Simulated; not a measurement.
All numbers below come from an electronic-structure code, DFT PBE, scalar-relativistic, plane waves, PAW. The final run on the 5-atom cell used 420 eV, a Γ-centred 12×12×6 mesh, 0.10 eV smearing and no spin polarisation.

Formation energies are uncorrected and count from the elements' standard states at the same level.

Question: Give a relaxed trial structure of a trigonal metal that holds H and 2 more elements, with a formation energy near −0.45 eV/atom and a density near 5.22 g/cm³, in a cell of 5 atoms. Its symmetry should be P-3m1 (No. 164).

Answer: BaGa2H2, space group P-3m1 (No. 164). Ba has 6 H at 2.70 Å and 12 Ga at 3.51–3.71 Å; Ga has 1 H at 1.70 Å, 3 Ga at 2.64 Å, 4 H at 3.24–3.30 Å and 6 Ba at 3.51–3.71 Å; around H lie 1 Ga at 1.70 Å and 3 Ba at 2.70 Å.

```cif
data_structure
_symmetry_space_group_name_H-M 'P-3m1'
_symmetry_Int_Tables_number 164
_cell_length_a 4.5525
_cell_length_b 4.5525
_cell_length_c 4.9428
_cell_angle_alpha 90.000
_cell_angle_beta 90.000
_cell_angle_gamma 120.000
_cell_volume 88.72
loop_
_atom_site_label
_atom_site_type_symbol
_atom_site_symmetry_multiplicity
_atom_site_Wyckoff_symbol
_atom_site_fract_x
_atom_site_fract_y
_atom_site_fract_z
_atom_site_occupancy
Ba1 Ba 1 b 0.00000 0.00000 0.50000 1
Ga1 Ga 2 d 0.66667 0.33333 0.02988 1
H1 H 2 d 0.66667 0.33333 0.37402 1
```

- Volume per atom: 17.74 Å³
- Density: 5.22 g/cm³
- Energy over the elements: −0.45 eV/atom
- Gap on the 12×12×6 mesh of the 5-atom cell: 0 eV (a metal)

It was reached by relaxing an invented guess, and it needn't be the stable form of this composition. Other answers may fit too; this one was computed.

With hydrogen, zero-point motion can shift formation energies by some tens of meV/atom. A later test with randomly moved atoms came back to the same energy, though modes that don't fit the test's cell weren't probed.

Timing: of two of the runs behind this (PBE cell relaxation; inputs of 5 atoms), the shorter needed 43 s of wall time and the longer 63 s, on one thread of Arm Neoverse V2. Launch command: `dft run input.yaml --threads 1 --pin off --max-ram 2560MiB --backend cpu --events-out ev --progress --plain --runs-dir out`. The hosts were shared, so the times are rough. The program was a development build.
